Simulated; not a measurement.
Runs of the program on SiC. The structure is cubic, space group Fm-3m (No. 225). Conventional cell: a = 4.835 Å, b = 4.835 Å, c = 4.835 Å, α = 90.00°, β = 90.00°, γ = 90.00°. Si (site symmetry m-3m) is surrounded by 6 C at 2.42 Å. Around C (site symmetry m-3m) lie 6 Si at 2.42 Å. The cell was built by a generator and needn't be a form met in nature.

```csv
level,gap on the mesh (eV),pressure (GPa),relaxed volume (Å³/atom)
BLYP+D3(BJ),none,0.0,8.06
PBEsol+D3(BJ),none,0.0,(a)
revPBE+D4,none,0.0,7.99
PBEsol+D4,none,0.0,8.08
RPBE+D3(BJ),none,0.0,14.12
RPBE+D4,none,0.0,(b)
revPBE+D3(BJ),none,0.0,(c)
BLYP+D4,none,0.0,8.13
```

Alike in all rows: task relaxation of cell and atoms; potentials or basis built-in PAW; no spin polarisation; cell relaxed; k mesh 10 × 10 × 10; cutoff (eV) 420; smearing fermi-dirac 0.05 eV.

Task: Fill in the values left out.

Result: (a) 8.01; (b) 7.98; (c) 7.96.

Caveats: the plane-wave basis is chosen anew once the cell has moved, so the energies of steps on either side of that aren't comparable; pairwise dispersion overbinds metals, which lowers pressure and volume; the PAW data sets come from PBE, with cores solved anew for the run's functional, which leaves a small shift of forces and pressure; the volume moved by over 15 % (some runs).

A gap of «none» marks a metal or a gap under the smearing width.

Runs at the PBE level aren't shown here.

Cost: 8 timed runs behind this (inputs of 2 atoms) took 2.9 to 8.9 s of wall time each (median 6.8 s), on 2 threads of Arm Neoverse V1. For example: RPBE+D3(BJ) cell relaxation, 2.9 s; revPBE+D3(BJ) cell relaxation, 5.8 s; PBEsol+D4 cell relaxation, 8.4 s; RPBE+D4 cell relaxation, 8.9 s. This isn't a like-for-like benchmark. The hosts were shared, so the times are rough. The program was a development build.
